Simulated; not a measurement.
A free-standing 2H monolayer of CaBr2 at its r2SCAN geometry, run at 4 levels of theory. Note: simulated data, non-magnetic, for a generated structure that need not be the stable one.

The LDA input:
```yaml
crystal:
  lattice:
    - [4.0771940872, 0.0, 0.0]
    - [-2.0385970436, 3.5309536557, 0.0]
    - [0.0, 0.0, 31.1865609568]
  atoms:
    - { symbol: Ca, position: [0.3333333333, 0.6666666667, 0.2885858435] }
    - { symbol: Br, position: [0.6666666667, 0.3333333333, 0.3447377369] }
    - { symbol: Br, position: [0.6666666667, 0.3333333333, 0.2324339501] }
  periodic: [true, true, false]
kpoints:
  mp_grid: { grid: [12, 12, 1] }
  band_path:
    path:
      - [0.0, 0.0, 0.0]
      - [0.5, 0.0, 0.0]
      - [0.3333333333, 0.3333333333, 0.0]
      - [0.083333, 0.458333, 0.0]
      - [0.0, 0.5, 0.0]
    npoints: 1
hamiltonian:
  xc: lda
scf:
  occupations: { method: fixed }
  n_extra_bands: 4
output:
  forces: true
  stress: true
  eigenvalues: true
```

Main results, then, where recorded, the levels near the gap in eV from the Fermi energy (columns number the bands from 0), one row a point of the path (Γ, M, K, M–K (0.25), M):
```
Crystal: 3 atoms, lattice volume = 448.974 Å³
Symmetry: 12 space group operations
Space group: P-6m2 (ITA 187)
```
```
Basis set: ecut = 420 eV, 8769 PW (Γ)
k-points: 19 of 144 (time reversal used)
SCF 1 converged in 7 iterations: F = -7165.990017 eV  dr2 = 8.82e-9
Free energy (F): -7165.990017 eV
Fermi energy:    -7.849916 eV
--- Forces (eV/Å), atoms counted from 1 ---
  atom   1  Ca      0.00000      0.00000      0.00000
  atom   2  Br      0.00000      0.00000    -0.33431
  atom   3  Br      0.00000      0.00000      0.33431
--- 2D stress c σ (N/m, compression-positive) ---
       -1.626991       0.000000       0.000000
        0.000000      -1.626991       0.000000
        0.000000       0.000000       0.000000
  P = ½ c Tr σ = -1.6270 N/m
```
```tsv
band_9	band_10	band_11	band_12	band_13	band_14
-0.111	-0.048	-0.048	4.530	5.265	5.741
-0.572	-0.503	0.000	4.028	6.176	6.570
-1.437	-0.977	-0.003	4.584	5.909	6.743
-0.631	-0.611	0.000	4.103	6.266	6.444
-0.572	-0.503	0.000	4.028	6.176	6.570
```

LDA gives an indirect gap of 4.027 eV, from M–K (0.25 of the way from M) to M; the least direct gap is 4.028 eV at M. Least and direct gap differ so little that the kind isn't settled.

Question: Another run on the same cell gave
```
Basis set: ecut = 420 eV, 8769 PW (Γ)
k-points: 19 of 144 (time reversal used)
SCF 1 converged in 9 iterations: F = -7389.790737 eV  dr2 = 1.25e-8
Free energy (F): -7389.790737 eV
Fermi energy:    -7.538928 eV
--- Forces (eV/Å), atoms counted from 1 ---
  atom   1  Ca      0.00000      0.00000      0.00000
  atom   2  Br      0.00000      0.00000      0.07028
  atom   3  Br      0.00000      0.00000    -0.07028
--- 2D stress c σ (N/m, compression-positive) ---
        0.387263       0.000000       0.000000
        0.000000       0.387263       0.000000
        0.000000       0.000000       0.000000
  P = ½ c Tr σ = 0.3873 N/m
```
```tsv
band_18	band_19	band_20	band_21	band_22	band_23	band_24	band_25	band_26	band_27	band_28	band_29
-0.324	-0.324	-0.122	-0.122	0.000	0.000	4.696	4.696	5.330	5.330	5.733	5.733
-0.653	-0.653	-0.643	-0.643	-0.061	-0.061	4.119	4.119	6.219	6.219	6.590	6.590
-1.396	-1.390	-1.129	-0.928	-0.092	-0.090	4.636	4.678	5.952	5.957	6.725	6.745
-0.752	-0.741	-0.725	-0.673	-0.069	-0.068	4.184	4.198	6.299	6.307	6.463	6.464
-0.653	-0.653	-0.643	-0.643	-0.061	-0.061	4.119	4.119	6.219	6.219	6.590	6.590
```
Which level of theory and mesh gave it?

Answer: It is PBE+SOC, on 12×12×1; the blocks that differ from the first input, but for the band path:
```yaml
hamiltonian:
  xc: pbe
scf:
  occupations: { method: fixed }
  n_extra_bands: 8
magnetization:
  noncollinear: true
  spin_orbit: true
```
The PBE+SOC gap is indirect, 4.12 eV (Γ to M), below the direct gap of 4.18 eV at M. The mean in-plane stress at these positions is +0.39 N/m, compression counted positive.

r2SCANh. Against the first input these blocks differ (the band path and keys that only write files left aside):
```yaml
kpoints:
  mp_grid: { grid: [6, 6, 1] }
hamiltonian:
  xc: r2scanh
```

```
Basis set: ecut = 500 eV, 11435 PW (Γ)
k-points: 7 of 36 (time reversal used)
SCF 1 stopped early in 2 iterations: F = -7413.865579 eV  dr2 = 1.61e-3
Exchange kernel: α = 0.1000, full range, Wigner–Seitz truncation, v(0) = 21778.4211 eV·Å³, q-mesh 6×6×1
SCF 2 converged in 7 iterations: F = -7413.398537 eV  dr2 = 9.41e-9
hybrid outer 1: dexx = +4.727e-4 eV, tail = 7.56e-7 eV
SCF 3 converged in 4 iterations: F = -7413.398580 eV  dr2 = 3.10e-10
hybrid outer 2: dexx = +5.480e-9 eV, tail = 8.20e-10 eV, Δε = 2.53e-4 eV, ΔF = 9.95e-4 eV/Å
Free energy (F): -7413.398580 eV
Fermi energy:    -8.485718 eV
--- Forces (eV/Å), atoms counted from 1 ---
  atom   1  Ca      0.00000      0.00000      0.00000
  atom   2  Br      0.00000      0.00000    -0.01667
  atom   3  Br      0.00000      0.00000      0.01667
--- 2D stress c σ (N/m, compression-positive) ---
       -0.002098       0.000000       0.000000
        0.000000      -0.002098       0.000000
        0.000000       0.000000       0.000000
  P = ½ c Tr σ = -0.0021 N/m
```
```tsv
band_9	band_10	band_11	band_12	band_13	band_14
-0.113	-0.059	-0.059	6.063	6.849	7.279
-0.589	-0.550	0.000	5.396	7.781	8.244
-1.474	-1.017	-0.001	5.974	7.517	8.376
-0.655	-0.650	0.001	5.474	7.883	8.098
-0.589	-0.550	0.000	5.396	7.781	8.244
```

The r2SCANh gap is indirect, 5.395 eV (M–K (0.25 of the way from M) to M), below the direct gap of 5.396 eV at M. Least and direct gap differ so little that the kind isn't settled. The mean stress, 0.0 N/m, is small, and the program warns that its thresholds are loose for a hybrid's stress.

Question: Another run on the same cell gave
```
Basis set: ecut = 420 eV, 8769 PW (Γ)
k-points: 7 of 36 (time reversal used)
SCF 1 stopped early in 3 iterations: F = -7389.027571 eV  dr2 = 1.64e-4
SCF 2 stopped early in 7 iterations: F = -7393.835873 eV  dr2 = 5.98e-7
hybrid outer 1: dexx = +8.224e-3 eV, tail = 2.13e-5 eV
SCF 3 converged in 5 iterations: F = -7393.836367 eV  dr2 = 6.02e-10
hybrid outer 2: dexx = +5.454e-7 eV, tail = 8.06e-9 eV, Δε = 2.21e-3 eV, ΔF = 6.75e-3 eV/Å
SCF 4 converged in 2 iterations: F = -7393.836368 eV  dr2 = 3.06e-11
hybrid outer 3: dexx = +1.453e-10 eV, tail = 7.92e-11 eV, Δε = 6.35e-5 eV, ΔF = 2.75e-6 eV/Å
Free energy (F): -7393.836368 eV
Fermi energy:    -8.509745 eV
--- Forces (eV/Å), atoms counted from 1 ---
  atom   1  Ca      0.00000      0.00000      0.00000
  atom   2  Br      0.00000      0.00000    -0.01474
  atom   3  Br      0.00000      0.00000      0.01474
--- 2D stress c σ (N/m, compression-positive) ---
        0.222756       0.000000       0.000000
        0.000000       0.222756       0.000000
        0.000000       0.000000       0.000000
  P = ½ c Tr σ = 0.2228 N/m
```
```tsv
band_9	band_10	band_11	band_12	band_13	band_14
-0.118	-0.050	-0.050	5.918	6.944	7.432
-0.593	-0.562	0.000	5.468	7.834	8.476
-1.498	-1.044	0.000	6.088	7.669	8.525
-0.670	-0.656	0.001	5.552	7.951	8.325
-0.593	-0.562	0.000	5.468	7.834	8.476
```
Which level of theory and mesh gave it?

Answer: It is HSE06, judged by the exchange loop and the size of the gap (a near hybrid could fit too), on 6×6×1; the blocks that differ from the first input, but for the band path:
```yaml
kpoints:
  mp_grid: { grid: [6, 6, 1] }
hamiltonian:
  xc: hse06
```
The HSE06 gap is indirect, 5.468 eV (M–K (0.25 of the way from M) to M), below the direct gap of 5.469 eV at M. Least and direct gap differ so little that the kind isn't settled. The mean stress, +0.2 N/m, is small, and the program warns that its thresholds are loose for a hybrid's stress.

Small level splittings and stresses of the hybrids carry the error of their coarser meshes.

Totals of different functionals, or with and without spin-orbit coupling, can't be compared.

Only the levels marked +SOC include spin-orbit coupling.

The meshes of the hybrids are coarse, so their gaps aren't converged to the digits shown.

For some runs the program warns that the potential is rough where the density is thin, which bears on empty states near the vacuum.

Cost: 7 timed runs behind this (inputs of 3 atoms) took 6.2 to 53 s of wall time each (median 29 s), on 2 threads of AMD EPYC 7R13 (Zen 3), plus one NVIDIA H100 GPU for 5 of the runs. For example: LDA single point, 6.2 s on 2 threads; PBE band structure, 8 s on 2 threads; r2SCANh single point, 29 s on one NVIDIA H100 GPU, with 2 threads; r2SCAN relaxation, 34 s on one NVIDIA H100 GPU, with 2 threads; PBE relaxation, 40 s on one NVIDIA H100 GPU, with 2 threads; HSE06 single point, 53 s on one NVIDIA H100 GPU, with 2 threads. The times give a sense of scale, and aren't a controlled comparison. The hosts were shared, so the times are rough. The program was a development build.
